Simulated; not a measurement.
Al2SbP as one 4-atom ordering (P-4m2) on the zincblende lattice, relaxed with r2SCAN, was run under altered settings. All numbers are computed, without spin polarisation but where a row says otherwise.

```xyz
4
Lattice="4.1138 0.0000 0.0000 0.0000 4.1138 0.0000 0.0000 0.0000 5.8326" Properties=species:S:1:pos:R:3 pbc="T T T"
P     0.0000    0.0000    0.0000
Al    0.0000    2.0569    4.5354
Sb    2.0569    2.0569    2.9163
Al    2.0569    0.0000    1.2972
```

The base run's other keys:
```yaml
kpoints:
  mp_grid: { grid: [4, 4, 2] }
hamiltonian:
  xc: hse06
scf:
  occupations: { method: fixed }
  n_extra_bands: 5
```

It takes 14 iterations with 1923 plane waves at 420 eV and 12 k points, and leaves a mean stress of -0.12 GPa. The gap over this mesh is 1.262 eV. It ran on 4 threads of Arm Neoverse N1, on a shared host.

Outcomes, with energy and stress as changes against the base:

| setting | outcome | ΔF (meV/atom) | Δ mean stress (GPa) | gap on the mesh (eV) | iterations | wall time |
| --- | --- | --- | --- | --- | --- | --- |
| PBE hybrid, exx coeff 0.4, omega 0.3 1/Å | converged | – | -0.5 | 1.384 | 17 | 22 s |
| hamiltonian.xc: r2scan50 (cutoff then 500 eV) | converged | – | -1.7 | 3.229 | 20 | 39 s |
| scf.exx.q_mesh: [3, 3, 3] | refused | – | – | – | – | 0.96 s |
| scf.occupations: cold 0.05 | converged | 0.0 | 0.0 | 1.262 | 15 | 20 s |

A dash marks a value that wasn't obtained or can't be compared. Stress is positive in compression. The base took 20 s. The base's mesh is coarse for a hybrid, so its own values aren't converged.

- PBE hybrid, exx coeff 0.4, omega 0.3 1/Å. That is 40 % exact exchange, screened with ω = 0.3 1/Å, against HSE06's 25 % screened at 0.208 1/Å. The mean stress moves by -0.5 GPa and the gap on the mesh by +0.123 eV (to 1.384). Totals of different functionals aren't comparable.
- hamiltonian.xc: r2scan50. The cutoff follows the functional, from 420 to 500 eV. The mean stress moves by -1.7 GPa and the gap on the mesh by +1.967 eV (to 3.229). It's another functional on the same cell, so totals aren't comparable.
- scf.exx.q_mesh: [3, 3, 3]. The input is refused before any iteration. Error: invalid value for `scf.exx.q_mesh`: must divide elementwise kpoints.mp_grid.grid

Within 1 meV an atom, 0.1 GPa and 0.005 eV of the base stay: scf.occupations: cold 0.05.

No spin-orbit coupling is included; it can move band edges with weight on the heavy atoms by tenths of an eV.

The stress of a hybrid is loosely converged in these runs.

The meshes of the hybrids are coarse, so their gaps aren't converged to the digits shown.
